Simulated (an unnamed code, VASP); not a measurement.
This is a calculation of CuO for the unnamed code.

The input input.yaml:

```yaml
crystal:
  lattice:
    - [2.8919534507, 0.0, 0.0]
    - [-1.4459767203, 2.5045051563, 0.0]
    - [0.0, 0.0, 2.8224032844]
  atoms:
    - { symbol: Cu, position: [0.0, 0.0, 0.0] }
    - { symbol: O, position: [0.6666666667, 0.3333333333, 0.5] }
hamiltonian:
  xc: pbe
  pseudopotentials: { kind: paw }
kpoints:
  mp_grid: { grid: [11, 11, 10] }
scf:
  occupations: { method: fermi_dirac, width: 0.05 }
output:
  forces: true
  stress: true
  eigenvalues: true
```

Potentials or basis: unnamed-code PAW.

Launch:

```sh
$ dft run input.yaml --threads 2 --pin off --max-ram 5120MiB --backend cpu --events-out ev --progress --plain --runs-dir out
```

**Question.** Set up the same calculation for VASP 6.6.1. Potentials there: VASP PAW PBE potentials, release 64 (Cu, O).

**Answer.** As run (the cutoff follows the program's own potentials):

The input INCAR:

```
  PREC = Accurate
  ENCUT = 520
  EDIFF = 1E-7
  ISMEAR = -1
  SIGMA = 0.05
  LREAL = False
  LASPH = True
  NELM = 100
  ALGO = Normal
  ISIF = 2
  LWAVE = False
  LCHARG = True
  GGA = PE
  LELF = True
  LVHAR = True
  NBANDS = 16
```

The input KPOINTS:

```
Automatic mesh
0
Gamma
  11 11 10
```

Contents of POSCAR:

```
CuO
1.0
    2.8919534507      0.0000000000      0.0000000000
   -1.4459767203      2.5045051563      0.0000000000
    0.0000000000      0.0000000000      2.8224032844
Cu O
1 1
Direct
    0.0000000000      0.0000000000      0.0000000000
    0.6666666667      0.3333333333      0.5000000000
```

Potentials or basis: VASP PAW PBE potentials, release 64 (Cu, O).

The run is started by

```console
$ cat potpaw_PBE.64/Cu/POTCAR potpaw_PBE.64/O/POTCAR > POTCAR
$ mpirun -np 1 vasp_std > vasp.out
```

Both were run:

|  | VASP | unnamed code | unnamed code less VASP |
| --- | --- | --- | --- |
| gap on the k mesh at the Fermi level (eV) | none | none | - |
| pressure (GPa) | -8.8 | -9.0 | -0.23 |
| largest component of the traceless stress (GPa) | 7.81 | 7.80 | -0.008 |

A gap of «none» marks a metal or a gap that the smearing closes. The two sets of potentials don't hold the same shells in valence.

Caveats: an odd number of electrons without spin polarisation forces a metal; a magnetic or distorted state may lie lower; the run has no spin polarisation; semilocal functionals often make such compounds metallic where correlation or magnetic order opens a gap, which also shifts bond lengths; the pressure holds a Pulay correction of +0.7 GPa for the finite cutoff (unnamed code).

Time and hardware:

|  | unnamed code | VASP |
| --- | --- | --- |
| wall time | 3.1 s | not given |
| run on | 2 threads | 1 core |
| processor | AMD EPYC (Zen 3) | AMD EPYC 7R43 (Zen 3) |
| launch command | `dft run input.yaml --threads 2 --pin off --max-ram 5632MiB --backend cpu --events-out ev --progress --plain --runs-dir out` | `mpirun -np 1 vasp_std > vasp.out` |

Each time is that of a single run on a shared host, so it is rough. A time includes anything else that the run computed. The unnamed code was a development build. These times show the scale of the cost.
